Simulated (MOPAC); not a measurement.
# PM7 on BAs: a test of settings

Which settings matter? One reference run, then one change at a time; some changes are unwise on purpose.

Computed with MOPAC 23.2.5 (PM7, atoms fixed, no spin polarisation, unless a step's input says otherwise).

**1. The system as given**

Symmetry: F-43m, No. 216, cubic system. The conventional cell has a = 4.784 Å, b = 4.784 Å, c = 4.784 Å, α = 90.00°, β = 90.00°, γ = 90.00°. B (site symmetry -43m) is surrounded by 4 As at 2.07 Å. As (site symmetry -43m) has 4 B at 2.07 Å as nearest neighbours.

Structure file:

```cif
data_structure
_symmetry_space_group_name_H-M 'F-43m'
_symmetry_Int_Tables_number 216
_cell_length_a 4.7837
_cell_length_b 4.7837
_cell_length_c 4.7837
_cell_angle_alpha 90.000
_cell_angle_beta 90.000
_cell_angle_gamma 90.000
_cell_volume 109.47
loop_
_atom_site_label
_atom_site_type_symbol
_atom_site_symmetry_multiplicity
_atom_site_Wyckoff_symbol
_atom_site_fract_x
_atom_site_fract_y
_atom_site_fract_z
_atom_site_occupancy
B1 B 4 a 0.00000 0.00000 0.00000 1
As1 As 4 d 0.25000 0.25000 0.75000 1
```

The structure type (zincblende) is imposed and need not be the compound's stable one.

**2. The reference run**

The gap of PM6 and PM7 is a difference of Hartree-Fock-like orbital energies, with no screening; it often comes out too large, and it hangs on the parameters.

run.mop

```
PM7 1SCF GRADIENTS AUX(PRECISION=6) THREADS=1
crystal as a cluster of 2x2x2 conventional cells

B 7.175603 1 0.000000 1 -7.175603 1
As 8.371537 1 1.195934 1 -5.979669 1
B 2.391868 1 0.000000 1 -7.175603 1
As 3.587801 1 1.195934 1 -5.979669 1
B 4.783735 1 2.391868 1 -7.175603 1
As 5.979669 1 3.587801 1 -5.979669 1
B 7.175603 1 4.783735 1 -7.175603 1
As 8.371537 1 5.979669 1 -5.979669 1
B 4.783735 1 0.000000 1 -4.783735 1
As 5.979669 1 1.195934 1 -3.587801 1
B 7.175603 1 2.391868 1 -4.783735 1
As 8.371537 1 3.587801 1 -3.587801 1
B 7.175603 1 0.000000 1 -2.391868 1
As 8.371537 1 1.195934 1 -1.195934 1
B 0.000000 1 2.391868 1 -7.175603 1
As 1.195934 1 3.587801 1 -5.979669 1
B 2.391868 1 4.783735 1 -7.175603 1
As 3.587801 1 5.979669 1 -5.979669 1
B 4.783735 1 7.175603 1 -7.175603 1
As 5.979669 1 8.371537 1 -5.979669 1
B 0.000000 1 0.000000 1 -4.783735 1
As 1.195934 1 1.195934 1 -3.587801 1
B 2.391868 1 2.391868 1 -4.783735 1
As 3.587801 1 3.587801 1 -3.587801 1
B 4.783735 1 4.783735 1 -4.783735 1
As 5.979669 1 5.979669 1 -3.587801 1
B 7.175603 1 7.175603 1 -4.783735 1
As 8.371537 1 8.371537 1 -3.587801 1
B 2.391868 1 0.000000 1 -2.391868 1
As 3.587801 1 1.195934 1 -1.195934 1
B 4.783735 1 2.391868 1 -2.391868 1
As 5.979669 1 3.587801 1 -1.195934 1
B 7.175603 1 4.783735 1 -2.391868 1
As 8.371537 1 5.979669 1 -1.195934 1
B 4.783735 1 0.000000 1 0.000000 1
As 5.979669 1 1.195934 1 -8.371537 1
B 7.175603 1 2.391868 1 0.000000 1
As 8.371537 1 3.587801 1 -8.371537 1
B 0.000000 1 7.175603 1 -7.175603 1
As 1.195934 1 8.371537 1 -5.979669 1
B 0.000000 1 4.783735 1 -4.783735 1
As 1.195934 1 5.979669 1 -3.587801 1
B 2.391868 1 7.175603 1 -4.783735 1
As 3.587801 1 8.371537 1 -3.587801 1
B 0.000000 1 2.391868 1 -2.391868 1
As 1.195934 1 3.587801 1 -1.195934 1
B 2.391868 1 4.783735 1 -2.391868 1
As 3.587801 1 5.979669 1 -1.195934 1
B 4.783735 1 7.175603 1 -2.391868 1
As 5.979669 1 8.371537 1 -1.195934 1
B 0.000000 1 0.000000 1 0.000000 1
As 1.195934 1 1.195934 1 -8.371537 1
B 2.391868 1 2.391868 1 0.000000 1
As 3.587801 1 3.587801 1 -8.371537 1
B 4.783735 1 4.783735 1 0.000000 1
As 5.979669 1 5.979669 1 -8.371537 1
B 7.175603 1 7.175603 1 0.000000 1
As 8.371537 1 8.371537 1 -8.371537 1
B 0.000000 1 7.175603 1 -2.391868 1
As 1.195934 1 8.371537 1 -1.195934 1
B 0.000000 1 4.783735 1 0.000000 1
As 1.195934 1 5.979669 1 -8.371537 1
B 2.391868 1 7.175603 1 0.000000 1
As 3.587801 1 8.371537 1 -8.371537 1
Tv 9.567470 1 0.000000 1 0.000000 1
Tv 0.000000 1 0.000000 1 -9.567470 1
Tv 0.000000 1 9.567470 1 0.000000 1
```

Launch:

```sh
$ mopac run.mop
```

Standard output, cut to the lines that bear on the results:

```text
[...]
           Empirical Formula: B32 As32  =    64 atoms
[...]
     SCF FIELD WAS ACHIEVED
[...]
                                                       MOPAC v23.2.5 Linux
          FINAL HEAT OF FORMATION =      -3191.99447 KCAL/MOL =  -13355.30484 KJ/MOL
          H.o.F. per unit cell    =        -99.74983 KCAL, for 32 unit cells, unit cell = B1 As1
          GRADIENT NORM           =        136.53394          =       17.06674 PER ATOM
          IONIZATION POTENTIAL    =         11.086009 EV
          HOMO LUMO ENERGIES (EV) =        -11.086 -4.255
          NO. OF FILLED LEVELS    =        128
          MOLECULAR WEIGHT        =       2743.4112         POINT GROUP:  C3v
          VOLUME OF UNIT CELL     =        875.773 CUBIC ANGSTROMS
          DENSITY                 =          5.202 GRAMS/CC
                              A   =          9.567 ANGSTROMS
                              B   =          9.567 ANGSTROMS
                              C   =          9.567 ANGSTROMS
[...]
                             CARTESIAN COORDINATES
   1    B        7.175603000     0.000000000    -7.175603000
   2   As        8.371537000     1.195934000    -5.979669000
   3    B        2.391868000     0.000000000    -7.175603000
   4   As        3.587801000     1.195934000    -5.979669000
   5    B        4.783735000     2.391868000    -7.175603000
   6   As        5.979669000     3.587801000    -5.979669000
   7    B        7.175603000     4.783735000    -7.175603000
   8   As        8.371537000     5.979669000    -5.979669000
   9    B        4.783735000     0.000000000    -4.783735000
  10   As        5.979669000     1.195934000    -3.587801000
  11    B        7.175603000     2.391868000    -4.783735000
  12   As        8.371537000     3.587801000    -3.587801000
  13    B        7.175603000     0.000000000    -2.391868000
[...]
              NET ATOMIC CHARGES AND DIPOLE CONTRIBUTIONS
  ATOM NO.   TYPE          CHARGE      No. of ELECS.   s-Pop       p-Pop       d-Pop
    1          B          -0.845608        3.8456     0.43472     3.41089
    2         As           0.845629        4.1544     1.23069     2.80114     0.12254
    3          B          -0.845622        3.8456     0.43472     3.41090
    4         As           0.845599        4.1544     1.23068     2.80118     0.12254
    5          B          -0.845611        3.8456     0.43474     3.41087
    6         As           0.845591        4.1544     1.23068     2.80119     0.12254
    7          B          -0.845636        3.8456     0.43473     3.41090
    8         As           0.845611        4.1544     1.23069     2.80116     0.12254
    9          B          -0.845642        3.8456     0.43475     3.41090
   10         As           0.845597        4.1544     1.23067     2.80119     0.12254
   11          B          -0.845612        3.8456     0.43474     3.41087
   12         As           0.845611        4.1544     1.23069     2.80116     0.12254
[...]
 * JOB ENDED NORMALLY *
[...]
```

Run time: 12 s. Hardware: 1 thread of Arm Neoverse V1, shared host; peak memory 0.055 GiB.

Gap 6.83 eV. The 64 atoms of the cluster fold only a few k-points onto the zone centre, so gap and energy may not be converged in the cluster's size.

**3. Change: CUTOFP = 10**

Edit run.mop of step 2 so:

```diff
@@ -1,2 +1,2 @@
-PM7 1SCF GRADIENTS AUX(PRECISION=6) THREADS=1
+PM7 1SCF CUTOFP=10 GRADIENTS AUX(PRECISION=6) THREADS=1
 crystal as a cluster of 2x2x2 conventional cells
```

Launch:

```sh
$ mopac run.mop
```

Standard output, cut to the lines that bear on the results:

```text
[...]
           Empirical Formula: B32 As32  =    64 atoms
[...]
     SCF FIELD WAS ACHIEVED
[...]
                                                       MOPAC v23.2.5 Linux
          FINAL HEAT OF FORMATION =      -3155.21944 KCAL/MOL =  -13201.43815 KJ/MOL
          H.o.F. per unit cell    =        -98.60061 KCAL, for 32 unit cells, unit cell = B1 As1
          GRADIENT NORM           =        163.48960          =       20.43620 PER ATOM
          IONIZATION POTENTIAL    =         10.973878 EV
          HOMO LUMO ENERGIES (EV) =        -10.974 -4.200
          NO. OF FILLED LEVELS    =        128
          MOLECULAR WEIGHT        =       2743.4112         POINT GROUP:  C3v
          VOLUME OF UNIT CELL     =        875.773 CUBIC ANGSTROMS
          DENSITY                 =          5.202 GRAMS/CC
                              A   =          9.567 ANGSTROMS
                              B   =          9.567 ANGSTROMS
                              C   =          9.567 ANGSTROMS
[...]
              NET ATOMIC CHARGES AND DIPOLE CONTRIBUTIONS
  ATOM NO.   TYPE          CHARGE      No. of ELECS.   s-Pop       p-Pop       d-Pop
    1          B          -0.812665        3.8127     0.43548     3.37718
    2         As           0.812687        4.1873     1.23955     2.82144     0.12632
    3          B          -0.812679        3.8127     0.43548     3.37720
    4         As           0.812656        4.1873     1.23954     2.82148     0.12632
    5          B          -0.812667        3.8127     0.43550     3.37716
    6         As           0.812650        4.1873     1.23954     2.82149     0.12632
    7          B          -0.812703        3.8127     0.43549     3.37721
    8         As           0.812666        4.1873     1.23955     2.82146     0.12632
    9          B          -0.812691        3.8127     0.43551     3.37718
   10         As           0.812654        4.1873     1.23953     2.82149     0.12633
   11          B          -0.812667        3.8127     0.43550     3.37716
   12         As           0.812668        4.1873     1.23955     2.82146     0.12632
[...]
 * JOB ENDED NORMALLY *
[...]
```

Wall time 6.1 s (1 thread of Arm Neoverse V1, shared host); peak memory 0.049 GiB.

Against the reference run the gap moves by -0.06 eV and the energy by +24.9 meV/atom.

**4. Change: method = AM1**

Edit run.mop of step 3 so:

```diff
@@ -1,2 +1,2 @@
-PM7 1SCF CUTOFP=10 GRADIENTS AUX(PRECISION=6) THREADS=1
+AM1 1SCF GRADIENTS AUX(PRECISION=6) THREADS=1
 crystal as a cluster of 2x2x2 conventional cells
```

Launch:

```sh
$ mopac run.mop
```

Standard output, cut to the lines that bear on the results:

```text
[...]
           Empirical Formula: B32 As32  =    64 atoms
[...]
     SCF FIELD WAS ACHIEVED
[...]
                                                       MOPAC v23.2.5 Linux
          FINAL HEAT OF FORMATION =          9.15343 KCAL/MOL =      38.29795 KJ/MOL
          H.o.F. per unit cell    =          0.28604 KCAL, for 32 unit cells, unit cell = B1 As1
          GRADIENT NORM           =       1190.71796          =       148.83974 PER ATOM
          IONIZATION POTENTIAL    =          7.087460 EV
          HOMO LUMO ENERGIES (EV) =         -7.087 -3.086
          NO. OF FILLED LEVELS    =        128
          MOLECULAR WEIGHT        =       2743.4112         POINT GROUP:  C3v
          VOLUME OF UNIT CELL     =        875.773 CUBIC ANGSTROMS
          DENSITY                 =          5.202 GRAMS/CC
                              A   =          9.567 ANGSTROMS
                              B   =          9.567 ANGSTROMS
                              C   =          9.567 ANGSTROMS
[...]
              NET ATOMIC CHARGES AND DIPOLE CONTRIBUTIONS
  ATOM NO.   TYPE          CHARGE      No. of ELECS.   s-Pop       p-Pop
    1          B          -1.649460        4.6495     1.40283     3.24663
    2         As           1.649753        3.3502     1.36733     1.98292
    3          B          -1.649528        4.6495     1.40286     3.24667
    4         As           1.650255        3.3497     1.36716     1.98258
    5          B          -1.649548        4.6495     1.40270     3.24684
    6         As           1.650121        3.3499     1.36730     1.98257
    7          B          -1.649515        4.6495     1.40269     3.24683
    8         As           1.650175        3.3498     1.36722     1.98260
    9          B          -1.651172        4.6512     1.40267     3.24850
   10         As           1.650959        3.3490     1.36685     1.98219
   11          B          -1.650460        4.6505     1.40269     3.24777
   12         As           1.650460        3.3495     1.36708     1.98246
[...]
 * JOB ENDED NORMALLY *
[...]
```

Wall time 9.9 s (1 thread of Arm Neoverse V1, shared host); peak memory 0.028 GiB.

Totals of another method or basis aren't compared here.

**5. Change: method = MNDOD**

Edit run.mop of step 4 so:

```diff
@@ -1,2 +1,2 @@
-AM1 1SCF GRADIENTS AUX(PRECISION=6) THREADS=1
+MNDOD 1SCF GRADIENTS AUX(PRECISION=6) THREADS=1
 crystal as a cluster of 2x2x2 conventional cells
```

Launch:

```sh
$ mopac run.mop
```

Standard output:

```text
[... start of the log left out ...]
    56        As          5.9797      5.9797     -8.3715
    57         B          7.1756      7.1756      0.0000
    58        As          8.3715      8.3715     -8.3715
    59         B          0.0000      7.1756     -2.3919
    60        As          1.1959      8.3715     -1.1959
    61         B          0.0000      4.7837      0.0000
    62        As          1.1959      5.9797     -8.3715
    63         B          2.3919      7.1756      0.0000
    64        As          3.5878      8.3715     -8.3715

  B: (MNDO): M.J.S. DEWAR, M.L. MCKEE, J. AM. CHEM. SOC., 99, 5231, (1977)
 DATA ARE NOT AVAILABLE FOR ELEMENT NO. 33

          SOME ELEMENTS HAVE BEEN SPECIFIED FOR WHICH
          NO PARAMETERS ARE AVAILABLE.  CALCULATION STOPPED.

          Parameters for some elements are missing

           Empirical Formula: B32 As32  =    64 atoms

 ******************************************************************************
 *                                                                            *
 *     Error and normal termination messages reported in this calculation     *
 *                                                                            *
 * Parameters for some elements are missing                                   *
 * JOB ENDED NORMALLY                                                         *
 *                                                                            *
 ******************************************************************************

 TOTAL JOB TIME:             0.01 SECONDS

 == MOPAC DONE ==
```

Wall time 0.04 s (1 thread of Arm Neoverse V1, shared host); peak memory 0.014 GiB.

The program refused the job: «Parameters for some elements are missing».

**6. Change: method = PM6-ORG**

Edit run.mop of step 5 so:

```diff
@@ -1,2 +1,2 @@
-MNDOD 1SCF GRADIENTS AUX(PRECISION=6) THREADS=1
+PM6-ORG 1SCF GRADIENTS AUX(PRECISION=6) THREADS=1
 crystal as a cluster of 2x2x2 conventional cells
```

Launch:

```sh
$ mopac run.mop
```

Standard output:

```text
[... start of the log left out ...]
    53         B          2.3919      2.3919      0.0000
    54        As          3.5878      3.5878     -8.3715
    55         B          4.7837      4.7837      0.0000
    56        As          5.9797      5.9797     -8.3715
    57         B          7.1756      7.1756      0.0000
    58        As          8.3715      8.3715     -8.3715
    59         B          0.0000      7.1756     -2.3919
    60        As          1.1959      8.3715     -1.1959
    61         B          0.0000      4.7837      0.0000
    62        As          1.1959      5.9797     -8.3715
    63         B          2.3919      7.1756      0.0000
    64        As          3.5878      8.3715     -8.3715

          DATA ARE NOT AVAILABLE FOR ELEMENT NO.  5
          DATA ARE NOT AVAILABLE FOR ELEMENT NO. 33

          Parameters for some elements are missing

           Empirical Formula: B32 As32  =    64 atoms

 ******************************************************************************
 *                                                                            *
 *     Error and normal termination messages reported in this calculation     *
 *                                                                            *
 * Parameters for some elements are missing                                   *
 * JOB ENDED NORMALLY                                                         *
 *                                                                            *
 ******************************************************************************

 TOTAL JOB TIME:             0.00 SECONDS

 == MOPAC DONE ==
```

Run time: 0.05 s. Hardware: 1 thread of Arm Neoverse V1, shared host; peak memory 0.014 GiB.

The program refused the job: «Parameters for some elements are missing».

**7. Change: CHARGE = 2**

Edit run.mop of step 6 so:

```diff
@@ -1,2 +1,2 @@
-PM6-ORG 1SCF GRADIENTS AUX(PRECISION=6) THREADS=1
+PM7 1SCF CHARGE=2 GRADIENTS AUX(PRECISION=6) THREADS=1
 crystal as a cluster of 2x2x2 conventional cells
```

Launch:

```sh
$ mopac run.mop
```

Standard output:

```text
[... start of the log left out ...]
                              PM7 CALCULATION RESULTS

 *******************************************************************************
 *  PM7        - The PM7 Hamiltonian to be used
 *
 *
 *
 *                 CHARGE ON SYSTEM = +2
 *
 *
 *

          INFINITE SYSTEMS MUST HAVE A ZERO CHARGE ON THE UNIT CELL

          Unit cell has a charge. Correct fault and re-submit
 *
 *  Errors detected in keywords.  Job stopped here to avoid wasting time.
 *
 *******************************************************************************

 ******************************************************************************
 *                                                                            *
 *     Error and normal termination messages reported in this calculation     *
 *                                                                            *
 * Unit cell has a charge. Correct fault and re-submit                        *
 * JOB ENDED NORMALLY                                                         *
 *                                                                            *
 ******************************************************************************

 TOTAL JOB TIME:             0.00 SECONDS

 == MOPAC DONE ==
```

Run time: 0.04 s. Hardware: 1 thread of Arm Neoverse V1, shared host; peak memory 0.014 GiB.

The program refused the job: «Unit cell has a charge. Correct fault and re-submit».

**8. Change: cluster = 1x1x1**

run.mop

```
PM7 1SCF GRADIENTS AUX(PRECISION=6) THREADS=1
crystal as a cluster of 1x1x1 conventional cells

B 2.391868 1 0.000000 1 -2.391868 1
As 3.587801 1 1.195934 1 -1.195934 1
B 0.000000 1 2.391868 1 -2.391868 1
As 1.195934 1 3.587801 1 -1.195934 1
B 0.000000 1 0.000000 1 0.000000 1
As 1.195934 1 1.195934 1 -3.587801 1
B 2.391868 1 2.391868 1 0.000000 1
As 3.587801 1 3.587801 1 -3.587801 1
Tv 4.783735 1 0.000000 1 0.000000 1
Tv 0.000000 1 0.000000 1 -4.783735 1
Tv 0.000000 1 4.783735 1 0.000000 1
```

Launch:

```sh
$ mopac run.mop
```

Standard output:

```text
[... start of the log left out ...]

     1         B          2.3919      0.0000     -2.3919
     2        As          3.5878      1.1959     -1.1959
     3         B          0.0000      2.3919     -2.3919
     4        As          1.1959      3.5878     -1.1959
     5         B          0.0000      0.0000      0.0000
     6        As          1.1959      1.1959     -3.5878
     7         B          2.3919      2.3919      0.0000
     8        As          3.5878      3.5878     -3.5878

 General Reference for PM7:
 "Optimization of Parameters for Semiempirical Methods VI: More Modifications to the
 NDDO Approximations and Re-optimization of Parameters", J. J. P. Stewart, J. Mol. Mod., 1:32, 19 (2013)

           Empirical Formula: B4 As4  =     8 atoms

          Excessive size of lattice vector summation
          To avoid this problem, pack atoms more tightly in the central unit cell (try MAKPOL)
          To over-ride this safety check, add keyword 'GEO-OK'

 ******************************************************************************
 *                                                                            *
 *     Error and normal termination messages reported in this calculation     *
 *                                                                            *
 * Excessive size of lattice vector summation                                 *
 * JOB ENDED NORMALLY                                                         *
 *                                                                            *
 ******************************************************************************

 TOTAL JOB TIME:             0.00 SECONDS

 == MOPAC DONE ==
```

It took 0.05 s on 1 thread of Arm Neoverse V1, shared host; peak memory 0.014 GiB.

The program refused the job: «Excessive size of lattice vector summation».

**9. Results**

| change | ends | gap (eV) | energy (meV/atom) | pressure (GPa) | time |
| --- | --- | --- | --- | --- | --- |
| none | converged | 6.83 | 0 | – | 12 s |
| CUTOFP = 10 | converged | -0.06 | +24.9 | – | 6.1 s |
| method = AM1 | converged | -2.83 | – | – | 9.9 s |
| method = MNDOD | refused | – | – | – | 0.04 s |
| method = PM6-ORG | refused | – | – | – | 0.05 s |
| CHARGE = 2 | refused | – | – | – | 0.04 s |
| cluster = 1x1x1 | refused | – | – | – | 0.05 s |

The first row holds values, the others changes from it. Keys are the program's: temperature in eV (tblite) or K (CP2K), cutoffs in Ry, CUTOFP in Å. CUTOFP = 10 moves the energy by +24.9 meV/atom. 4 of the 6 changes gave no result. The changed runs test settings; they are no properties of the crystal.
